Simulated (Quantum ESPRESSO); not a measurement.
# HfGe (Pm-3m) in Quantum ESPRESSO: convergence with wavefunction cutoff

Aim: find how far wavefunction cutoff must go before the results for HfGe settle, at PBE. This setting moves, with any that are tied to it; all else stays.

All numbers are computed with Quantum ESPRESSO 7.5; they aren't measurements. Logs are shortened: lines on timing, memory, paths and dates and some standing lists are left out, and cuts for length are marked.

**1. The structure**

The structure is cubic, space group Pm-3m (No. 221). The conventional cell has a = 3.596 Å, b = 3.596 Å, c = 3.596 Å, α = 90.00°, β = 90.00°, γ = 90.00°. Hf (site symmetry m-3m) is surrounded by 8 Ge at 3.11 Å. Ge (site symmetry m-3m) has 8 Hf at 3.11 Å as nearest neighbours.

The cell was built by a generator and needn't be a form met in nature.

**2. With wavefunction cutoff 28 Ry**

pw.in reads:

```
&CONTROL
  calculation = 'scf'
  prefix = 'pwscf'
  outdir = './tmp'
  pseudo_dir = './pseudo'
  tprnfor = .true.
  tstress = .true.
  disk_io = 'nowf'
/
&SYSTEM
  ibrav = 0
  nat = 2
  ntyp = 2
  ecutwfc = 28
  nbnd = 28
  occupations = 'smearing'
  smearing = 'mp'
  degauss = 0.00999582
/
&ELECTRONS
  conv_thr = 4d-10
  electron_maxstep = 120
  mixing_beta = 0.5
/
ATOMIC_SPECIES
Hf   178.4900 Hf_ONCV_PBE-1.2.upf
Ge    72.6300 Ge_ONCV_PBE-1.2.upf
CELL_PARAMETERS angstrom
   3.5957693100    0.0000000000    0.0000000000
   0.0000000000    3.5957693100    0.0000000000
   0.0000000000    0.0000000000    3.5957693100
ATOMIC_POSITIONS crystal
Hf     0.0000000000    0.0000000000    0.0000000000
Ge     0.5000000000    0.5000000000    0.5000000000
K_POINTS automatic
7 7 7 0 0 0
```

Potentials or basis: SG15 PBE 1.2.

The run is started by

```sh
$ OMP_NUM_THREADS=1 pw.x -in pw.in > pw.out
```

Wall time 8 s (1 thread of Arm Neoverse V1, shared host); peak memory 0.05 GiB.

Results:

* Free energy: -7974.8281 eV
* Pressure: -711.5 GPa
* Band gap on the k mesh: none (metal or under the smearing width)

**3. With wavefunction cutoff 35 Ry**

pw.in, as its differences from that of step 2:

```diff
@@ -13,3 +13,3 @@
   ntyp = 2
-  ecutwfc = 28
+  ecutwfc = 35
   nbnd = 28
```

Potentials or basis: SG15 PBE 1.2.

The run is started by

```sh
$ OMP_NUM_THREADS=1 pw.x -in pw.in > pw.out
```

Wall time 9.5 s (1 thread of Arm Neoverse V1, shared host); peak memory 0.05 GiB.

What came out:

```
Free energy            : -8009.5530 eV
Pressure               : -137.9 GPa
Band gap on the k mesh : none (metal or under the smearing width)
```

**4. With wavefunction cutoff 42 Ry**

pw.in, as its differences from that of step 3:

```diff
@@ -13,3 +13,3 @@
   ntyp = 2
-  ecutwfc = 35
+  ecutwfc = 42
   nbnd = 28
```

The run is started by

```sh
$ OMP_NUM_THREADS=1 pw.x -in pw.in > pw.out
```

Run time: 15 s. Hardware: 1 thread of Arm Neoverse V1, shared host; peak memory 0.05 GiB.

Results:

```
Free energy            : -8013.5582 eV
Pressure               : -28.4 GPa
Band gap on the k mesh : none (metal or under the smearing width)
```

**5. With wavefunction cutoff 49 Ry**

pw.in, as its differences from that of step 4:

```diff
@@ -13,3 +13,3 @@
   ntyp = 2
-  ecutwfc = 42
+  ecutwfc = 49
   nbnd = 28
```

The run is started by

```sh
$ OMP_NUM_THREADS=1 pw.x -in pw.in > pw.out
```

Run time: 15 s. Hardware: 1 thread of Arm Neoverse V1, shared host; peak memory 0.06 GiB.

Results:

| Item | Value |
| --- | --- |
| Free energy | -8013.9280 eV |
| Pressure | -17.5 GPa |
| Band gap on the k mesh | none (metal or under the smearing width) |

**6. With wavefunction cutoff 56 Ry**

pw.in, as its differences from that of step 5:

```diff
@@ -13,3 +13,3 @@
   ntyp = 2
-  ecutwfc = 49
+  ecutwfc = 56
   nbnd = 28
```

Potentials or basis: SG15 PBE 1.2.

The run is started by

```sh
$ OMP_NUM_THREADS=1 pw.x -in pw.in > pw.out
```

Run time: 25 s. Hardware: 1 thread of Arm Neoverse V1, shared host; peak memory 0.07 GiB.

Results (log left out):

```yaml
Free_energy: -8013.9807 eV
Pressure: -16.0 GPa
Band_gap_on_the_k_mesh: none (metal or under the smearing width)
```

**7. With wavefunction cutoff 63 Ry**

pw.in, as its differences from that of step 6:

```diff
@@ -13,3 +13,3 @@
   ntyp = 2
-  ecutwfc = 56
+  ecutwfc = 63
   nbnd = 28
```

The run is started by

```sh
$ OMP_NUM_THREADS=1 pw.x -in pw.in > pw.out
```

It took 27 s on 1 thread of Arm Neoverse V1, shared host; peak memory 0.08 GiB.

It converged, with:

```yaml
Free_energy: -8013.9903 eV
Pressure: -15.7 GPa
Band_gap_on_the_k_mesh: none (metal or under the smearing width)
```

**8. With wavefunction cutoff 70 Ry**

pw.in, as its differences from that of step 7:

```diff
@@ -13,3 +13,3 @@
   ntyp = 2
-  ecutwfc = 63
+  ecutwfc = 70
   nbnd = 28
```

The run is started by

```sh
$ OMP_NUM_THREADS=1 pw.x -in pw.in > pw.out
```

Wall time 33 s (1 thread of Arm Neoverse V1, shared host); peak memory 0.09 GiB.

It converged, with:

- Free energy: -8013.9921 eV
- Pressure: -15.7 GPa
- Band gap on the k mesh: none (metal or under the smearing width)

**9. With wavefunction cutoff 84 Ry**

pw.in, as its differences from that of step 8:

```diff
@@ -13,3 +13,3 @@
   ntyp = 2
-  ecutwfc = 70
+  ecutwfc = 84
   nbnd = 28
```

Potentials or basis: SG15 PBE 1.2.

The run is started by

```sh
$ OMP_NUM_THREADS=1 pw.x -in pw.in > pw.out
```

Run time: 37 s. Hardware: 1 thread of Arm Neoverse V1, shared host; peak memory 0.11 GiB.

It converged, with:

| Item | Value |
| --- | --- |
| Free energy | -8013.9924 eV |
| Pressure | -15.7 GPa |
| Band gap on the k mesh | none (metal or under the smearing width) |

**10. With wavefunction cutoff 105 Ry**

pw.in, as its differences from that of step 9:

```diff
@@ -13,3 +13,3 @@
   ntyp = 2
-  ecutwfc = 84
+  ecutwfc = 105
   nbnd = 28
```

Potentials or basis: SG15 PBE 1.2.

The run is started by

```sh
$ OMP_NUM_THREADS=1 pw.x -in pw.in > pw.out
```

pw.out:

```text
This program is part of the open-source Quantum ESPRESSO suite
     for quantum simulation of materials; please cite
[... 9 lines left out ...]
     --------------------
     sticks:   dense  smooth     PW     G-vecs:    dense   smooth      PW
     Sum        1549    1549    437                45769    45769    6931

     Using Slab Decomposition

     bravais-lattice index     =            0
     lattice parameter (alat)  =       6.7950  a.u.
     unit-cell volume          =     313.7416 (a.u.)^3
     number of atoms/cell      =            2
     number of atomic types    =            2
     number of electrons       =        40.00
     number of Kohn-Sham states=           28
     kinetic-energy cutoff     =     105.0000  Ry
     charge density cutoff     =     420.0000  Ry
     scf convergence threshold =      4.0E-10
     mixing beta               =       0.5000
     number of iterations used =            8  plain     mixing
     Exchange-correlation= PBE
                           (   1   4   3   4   0   0   0)

     celldm(1)=   6.795019  celldm(2)=   0.000000  celldm(3)=   0.000000
     celldm(4)=   0.000000  celldm(5)=   0.000000  celldm(6)=   0.000000

     crystal axes: (cart. coord. in units of alat)
               a(1) = (   1.000000   0.000000   0.000000 )
               a(2) = (   0.000000   1.000000   0.000000 )
               a(3) = (   0.000000   0.000000   1.000000 )

     reciprocal axes: (cart. coord. in units 2 pi/alat)
               b(1) = (  1.000000  0.000000  0.000000 )
               b(2) = (  0.000000  1.000000  0.000000 )
               b(3) = (  0.000000  0.000000  1.000000 )

     PseudoPot. # 1 for Hf read from file:
     Hf_ONCV_PBE-1.2.upf
     Pseudo is Norm-conserving, Zval = 26.0
     Generated using ONCVPSP code by D. R. Hamann
     Using radial grid of  602 points,  8 beta functions with:
[... 34 lines left out ...]
                       cart. coord. in units 2pi/alat
        k(    1) = (   0.0000000   0.0000000   0.0000000), wk =   0.0058309
        k(    2) = (   0.0000000   0.0000000   0.1428571), wk =   0.0349854
        k(    3) = (   0.0000000   0.0000000   0.2857143), wk =   0.0349854
        k(    4) = (   0.0000000   0.0000000   0.4285714), wk =   0.0349854
        k(    5) = (   0.0000000   0.1428571   0.1428571), wk =   0.0699708
        k(    6) = (   0.0000000   0.1428571   0.2857143), wk =   0.1399417
[... 12 lines left out ...]
        k(   19) = (   0.2857143   0.4285714   0.4285714), wk =   0.1399417
        k(   20) = (   0.4285714   0.4285714   0.4285714), wk =   0.0466472

     Dense  grid:    45769 G-vectors     FFT dimensions: (  45,  45,  45)

     Initial potential from superposition of free atoms

     starting charge      39.8247, renormalised to      40.0000
     Starting wfcs are random

     Self-consistent Calculation

     iteration #  1     ecut=   105.00 Ry     beta= 0.50
     Davidson diagonalization with overlap
     ethr =  1.00E-02,  avg # of iterations = 11.6

     Threshold (ethr) on eigenvalues was too large:
     Diagonalizing with lowered threshold

     Davidson diagonalization with overlap
     ethr =  4.32E-04,  avg # of iterations =  1.9

     total energy              =    -588.96105885 Ry
     estimated scf accuracy    <       0.16303205 Ry
[... 50 lines left out ...]
     iteration #  9     ecut=   105.00 Ry     beta= 0.50
     Davidson diagonalization with overlap
     ethr =  1.69E-11,  avg # of iterations =  2.0

     End of self-consistent calculation

          k = 0.0000 0.0000 0.0000 (  5695 PWs)   bands (ev):

   -45.8776 -14.3748 -14.3748 -14.3748  -7.1746  -7.1746  -7.1746  -7.1711
    -7.1711   4.2814   4.3013   4.3013   4.3013   4.3241   4.3241   4.3241
     6.6978  15.9440  15.9440  18.4543  18.4543  18.4543  19.7455  19.7455
    19.7455  19.7512  26.9967  26.9967
[... 129 lines left out ...]
   -45.8685 -14.4609 -14.4606 -14.4606  -7.1813  -7.1804  -7.1804  -7.1468
    -7.1468   4.2662   4.3095   4.3095   4.3098   4.3186   4.3187   4.3187
    10.4954  13.6831  13.6831  14.2125  18.7366  19.2993  19.2993  21.7453
    21.7453  22.9346  23.8810  23.8810

     the Fermi energy is    16.9737 ev

!    total energy              =    -589.01759633 Ry
     estimated scf accuracy    <          1.0E-10 Ry
     smearing contrib. (-TS)   =       0.00014015 Ry
     internal energy E=F+TS    =    -589.01773649 Ry

     The total energy is F=E-TS. E is the sum of the following terms:
     one-electron contribution =    -233.05326302 Ry
     hartree contribution      =     149.72366845 Ry
     xc contribution           =     -55.66251331 Ry
     ewald contribution        =    -450.02562860 Ry

     convergence has been achieved in   9 iterations

     Forces acting on atoms (cartesian axes, Ry/au):

     atom    1 type  1   force =     0.00000000    0.00000000    0.00000000
     atom    2 type  2   force =     0.00000000    0.00000000    0.00000000

     Total force =     0.000000     Total SCF correction =     0.000000

     Computing stress (Cartesian axis) and pressure

          total   stress  (Ry/bohr**3)                   (kbar)     P=     -156.68
  -0.00106508   0.00000000   0.00000000         -156.68        0.00        0.00
   0.00000000  -0.00106508   0.00000000            0.00     -156.68        0.00
   0.00000000   0.00000000  -0.00106508            0.00        0.00     -156.68

=------------------------------------------------------------------------------=
   JOB DONE.
=------------------------------------------------------------------------------=
```

Run time: 59 s. Hardware: 1 thread of Arm Neoverse V1, shared host; peak memory 0.15 GiB.

What came out:

* Free energy: -8013.9927 eV
* Pressure: -15.7 GPa
* Band gap on the k mesh: none (metal or under the smearing width)

**11. The series at a glance**

```csv
wavefunction cutoff,"energy less the tightest run, at zero smearing (meV/atom)",pressure (GPa),SCF cycles,CPU time (s),peak memory (GiB)
28 Ry,19583.36,-711.53,10,8,0.05
35 Ry,2220.04,-137.87,9,9.5,0.05
42 Ry,217.24,-28.43,9,15,0.05
49 Ry,32.33,-17.50,9,15,0.06
56 Ry,5.96,-16.00,9,25,0.07
63 Ry,1.18,-15.75,9,27,0.08
70 Ry,0.28,-15.69,9,33,0.09
84 Ry,0.11,-15.67,9,37,0.11
105 Ry,0.00,-15.67,9,59,0.15
```

Against the tightest run, the energy stays within 1 meV/atom from 70 Ry on; the pressure stays within 0.1 GPa from 63 Ry on. The tightest run that finished is the yardstick and may itself not be fully converged.

Caveats: so large a pressure means that the cell lies far from this level's equilibrium, or that cutoff or potentials fall short.
